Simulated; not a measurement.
A relaxation of cell and atoms of AlIn3As4, ordered on the zincblende lattice (I-42m) with 8 atoms a cell with the program, at the level r2SCAN. The starting cell comes from a relaxation with PBE.

```yaml
crystal:
  lattice:
    - [-3.0336003437, 3.0336003437, 6.0623075232]
    - [3.0336003437, -3.0336003437, 6.0623075232]
    - [3.0336003437, 3.0336003437, -6.0623075232]
  atoms:
    - { symbol: Al, position: [0.0, 0.0, 0.0] }
    - { symbol: As, position: [0.3564330944, 0.3564330944, 0.4736337822] }
    - { symbol: In, position: [0.75, 0.25, 0.5] }
    - { symbol: As, position: [0.1172006879, 0.6435669056, 0.0] }
    - { symbol: In, position: [0.5, 0.5, 0.0] }
    - { symbol: As, position: [0.8827993121, 0.8827993121, 0.5263662178] }
    - { symbol: In, position: [0.25, 0.75, 0.5] }
    - { symbol: As, position: [0.6435669056, 0.1172006879, 0.0] }
kpoints:
  mp_grid: { grid: [6, 6, 6] }
hamiltonian:
  xc: r2scan
scf:
  occupations: { method: fermi_dirac, width: 0.02 }
relax:
  f_tol: 0.005
  cell: {}
```

The trajectory has 5 recorded frames, each with positions in Å and forces in eV/Å. Some frames, the last among them, repeat a geometry solved again on a basis re-selected at its cell; pressure is positive in compression.

Step 1: energy 0.0 meV/atom from step 1, largest force component 0.020 eV/Å, pressure -2.04 GPa
```xyz
8
Lattice="-3.0336 3.0336 6.0623 3.0336 -3.0336 6.0623 3.0336 3.0336 -6.0623" Properties=species:S:1:pos:R:3:forces:R:3 pbc="T T T"
Al    0.0000    0.0000    0.0000    0.0000    0.0000    0.0000
As    1.4368    1.4368    1.4503    0.0154    0.0154    0.0201
In    0.0000    3.0336    3.0312    0.0000    0.0000    0.0000
As    1.5968   -1.5968    4.6120   -0.0154    0.0154   -0.0201
In    0.0000    0.0000    6.0623    0.0000    0.0000    0.0000
As    1.5968    1.5968    7.5126   -0.0154   -0.0154    0.0201
In    3.0336    0.0000    3.0312    0.0000    0.0000    0.0000
As   -1.5968    1.5968    4.6120    0.0154   -0.0154   -0.0201
```

Step 2: energy -2.7 meV/atom from step 1, largest force component 0.142 eV/Å, pressure +1.52 GPa
```xyz
8
Lattice="-2.9756 2.9756 5.9441 2.9756 -2.9756 5.9441 2.9756 2.9756 -5.9441" Properties=species:S:1:pos:R:3:forces:R:3 pbc="T T T"
Al    0.0000    0.0000    0.0000    0.0000    0.0000    0.0000
As    1.4222    1.4222    1.4334   -0.1269   -0.1269   -0.1416
In    0.0000    2.9756    2.9721    0.0000    0.0000    0.0000
As    1.5534   -1.5534    4.5107    0.1269   -0.1269    0.1416
In    0.0000    0.0000    5.9441    0.0000    0.0000    0.0000
As    1.5534    1.5534    7.3775    0.1269    0.1269   -0.1416
In    2.9756    0.0000    2.9721    0.0000    0.0000    0.0000
As   -1.5534    1.5534    4.5107   -0.1269    0.1269    0.1416
```

Step 3: energy -6.5 meV/atom from step 1, largest force component 0.022 eV/Å, pressure -0.08 GPa
```xyz
8
Lattice="-2.9994 2.9994 5.9914 2.9994 -2.9994 5.9914 2.9994 2.9994 -5.9914" Properties=species:S:1:pos:R:3:forces:R:3 pbc="T T T"
Al    0.0000    0.0000    0.0000    0.0000    0.0000    0.0000
As    1.4210    1.4210    1.4323    0.0093    0.0093    0.0225
In    0.0000    2.9994    2.9957    0.0000    0.0000    0.0000
As    1.5785   -1.5785    4.5591   -0.0093    0.0093   -0.0225
In    0.0000    0.0000    5.9914    0.0000    0.0000    0.0000
As    1.5785    1.5785    7.4237   -0.0093   -0.0093    0.0225
In    2.9994    0.0000    2.9957    0.0000    0.0000    0.0000
As   -1.5785    1.5785    4.5591    0.0093   -0.0093   -0.0225
```

Step 4: energy -6.5 meV/atom from step 1, largest force component 0.002 eV/Å, pressure -0.01 GPa
```xyz
8
Lattice="-2.9984 2.9984 5.9889 2.9984 -2.9984 5.9889 2.9984 2.9984 -5.9889" Properties=species:S:1:pos:R:3:forces:R:3 pbc="T T T"
Al    0.0000    0.0000    0.0000    0.0000    0.0000    0.0000
As    1.4213    1.4213    1.4338    0.0001    0.0001   -0.0023
In    0.0000    2.9984    2.9944    0.0000    0.0000    0.0000
As    1.5771   -1.5771    4.5551   -0.0001    0.0001    0.0023
In    0.0000    0.0000    5.9889    0.0000    0.0000    0.0000
As    1.5771    1.5771    7.4227   -0.0001   -0.0001   -0.0023
In    2.9984    0.0000    2.9944    0.0000    0.0000    0.0000
As   -1.5771    1.5771    4.5551    0.0001   -0.0001    0.0023
```

Step 5: energy -6.5 meV/atom from step 1, largest force component 0.002 eV/Å, pressure -0.01 GPa
```xyz
8
Lattice="-2.9984 2.9984 5.9889 2.9984 -2.9984 5.9889 2.9984 2.9984 -5.9889" Properties=species:S:1:pos:R:3:forces:R:3 pbc="T T T"
Al    0.0000    0.0000    0.0000    0.0000    0.0000    0.0000
As    1.4213    1.4213    1.4338    0.0001    0.0001   -0.0023
In    0.0000    2.9984    2.9944    0.0000    0.0000    0.0000
As    1.5771   -1.5771    4.5551   -0.0001    0.0001    0.0023
In    0.0000    0.0000    5.9889    0.0000    0.0000    0.0000
As    1.5771    1.5771    7.4227   -0.0001   -0.0001   -0.0023
In    2.9984    0.0000    2.9944    0.0000    0.0000    0.0000
As   -1.5771    1.5771    4.5551    0.0001   -0.0001    0.0023
```

The walk took 4 steps, besides SCFs solved again on a fresh basis, and changed the volume by -3.5 %. The last SCF, on a fresh basis, lies 6.5 meV an atom below the first. At the end: space group I-42m (No. 121), tetragonal; a = 5.997 Å, c = 11.978 Å in the conventional setting, 26.92 Å³ an atom. Al has 4 As at 2.47 Å; As has 1 Al at 2.47 Å and 3 In at 2.63–2.65 Å; In has 4 As at 2.63 Å; In has 4 As at 2.65 Å.

Command: `dft run input.yaml --threads 4 --pin off --max-ram 6451MiB --backend cpu --events-out ev --progress --plain --runs-dir out`. It took 30 s on 4 threads of AMD EPYC 9R45 96-Core Processor (Zen 5), with other jobs on the host, load about 0.6 per core; peak host memory 1.6 GiB.

All values are calculated for a non-magnetic cell, which may be hypothetical.
